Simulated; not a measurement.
The calculation used DFT PBE, scalar-relativistic, plane waves, PAW. Cutoff 420 eV, Γ-centred meshes of about 0.25 Å⁻¹ or finer for metals and 0.3 Å⁻¹ for insulators (2π included), Gaussian smearing. No spin polarisation.

These are static total energies at zero pressure.

Two forms of Zr4InAs3 were relaxed alike.

A. Space group P-6m2 (No. 187), hexagonal, a = 3.731 Å, c = 14.584 Å. Zr on its first site has 3 As at 2.71 Å and 3 In at 3.10 Å; Zr on its second site has 6 As at 2.75–2.76 Å; In has 6 Zr at 3.10 Å; around As on a site of symmetry -6m2 lie 6 Zr at 2.75 Å; As on a site of symmetry 3m is surrounded by 6 Zr at 2.71–2.76 Å.

B. Space group Pm-3m (No. 221), cubic, a = 5.561 Å. Around Zr on a site of symmetry m-3m lie 6 As at 2.78 Å; Zr on a site of symmetry 4/mmm has 2 In at 2.78 Å and 4 As at 2.78 Å; around In lie 6 Zr at 2.78 Å; As has 6 Zr at 2.78 Å.

Task: Which is lower in energy, and by how much?

Result: A is lower, by 44 meV/atom. A has space group P-6m2 (No. 187), 22.0 Å³/atom and no gap on its mesh; B has space group Pm-3m (No. 221), 21.5 Å³/atom and no gap. Counting As atoms around In and Zr (those within 1.25 times the shortest such distance or 1.15 times the sum of covalent radii; the shortest distance is added where it is long for a bond; a slash parts the counts of unlike sites), A has Zr 3/6, In 6 from 4.4 Å and B has Zr 4/6, In 12 from 3.9 Å. Both come from trial cells of a structure search, whose lowest cell (R-3m, 21.6 Å³/atom) lies 28 meV/atom below the lower of the two.

Trial moments fell under 0.15 μB along the way in P-6m2 and Pm-3m; another start might hold them. With atoms moved at random, A came back. B had no clear such test and can be a saddle point. Some candidate types were left out of the draw beforehand, so a known form may be missing.

Wall times with 8 atoms in the input, where recorded: PBE single point (2 runs), 36 to 70 s each; PBE cell relaxation (3 runs), 66 s to 9 min each. They ran on one thread of Arm Neoverse V1. Launch command: `dft run input.yaml --threads 1 --pin off --max-ram 2560MiB --backend cpu --events-out ev --progress --plain --runs-dir out`. This isn't a like-for-like benchmark. The hosts were shared, and the program was a development build.
